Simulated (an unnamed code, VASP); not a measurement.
One calculation of GaP, two programs

File INCAR:

```
SYSTEM = GaP
PREC = Accurate
ENCUT = 520
EDIFF = 1E-7
ISMEAR = 0
SIGMA = 0.05
LREAL = .FALSE.
LASPH = .TRUE.
NELM = 100
ALGO = Normal
ISIF = 2
LWAVE = .FALSE.
LCHARG = .FALSE.
LDIPOL = .TRUE.
IDIPOL = 3
DIPOL = 0.5 0.5 0.241
GGA = PE
IVDW = 12
NBANDS = 16
```

Contents of KPOINTS:

```
Automatic mesh
0
G
  9 9 1
  0 0 0
```

POSCAR

```
GaP
1.0
    3.8810983029      0.0000000000      0.0000000000
   -1.9405491515      3.3611297249      0.0000000000
    0.0000000000      0.0000000000     17.3954031429
Ga P
1 1
Direct
    0.3333333333      0.6666666667      0.2526761298
    0.6666666667      0.3333333333      0.2299458062
```

Input for the unnamed code:

```yaml
crystal:
  lattice:
    - [3.8810983029, 0.0, 0.0]
    - [-1.9405491515, 3.3611297249, 0.0]
    - [0.0, 0.0, 17.3954031429]
  atoms:
    - { symbol: Ga, position: [0.3333333333, 0.6666666667, 0.2526761298] }
    - { symbol: P, position: [0.6666666667, 0.3333333333, 0.2299458062] }
basis:
  ecutwfc: 420
kpoints:
  mp_grid: { grid: [9, 9, 1] }
hamiltonian:
  xc: pbe
  dispersion: d3bj
scf:
  occupations: { method: gaussian, width: 0.05 }
output:
  forces: true
  eigenvalues: true
  write_density: true
  write_potential: true
  elf: true
  volumetric_format: npy
efield:
  axis: 3
  dipole_correction: true
  ramp_width: 0.04
```

Alike in both runs: task single point; functional PBE; dispersion D3(BJ); k mesh 9 × 9 × 1; occupations gaussian, width 0.05 eV; no spin polarisation.

|  | VASP | unnamed code |
| --- | --- | --- |
| version | VASP 6.6.1 | unnamed code |
| potentials or method | VASP PAW PBE potentials, release 64 (Ga_d, P) | scalar-relativistic, plane waves, PAW |
| plane-wave cutoff (eV) | 520 | 420 |
| valence electrons in the cell | 18 | 18 |

|  | VASP | unnamed code | unnamed code less VASP |
| --- | --- | --- | --- |
| gap on the k mesh at the Fermi level (eV) | 1.77 | 1.76 | -0.011 |
| least direct gap on the mesh (eV) | 2.19 | 2.19 | -0.004 |

Time and hardware:

|  | unnamed code | VASP |
| --- | --- | --- |
| wall time | 4.3 s | not given |
| run on | 1 thread | 1 core |
| processor | Intel Xeon Platinum 8275CL (Skylake/Cascade Lake) | Intel Xeon Platinum 8259CL (Skylake/Cascade Lake) |
| launch command | `dft run input.yaml --threads 1 --pin off --max-ram 3072MiB --backend cpu --events-out ev --progress --plain --runs-dir out` | `mpirun -np 1 vasp_std > vasp.out` |

Each run was timed once on a host shared with other jobs, which can slow it. A run may also have computed things that aren't shown. The unnamed code was a development build. These times show the scale of the cost.
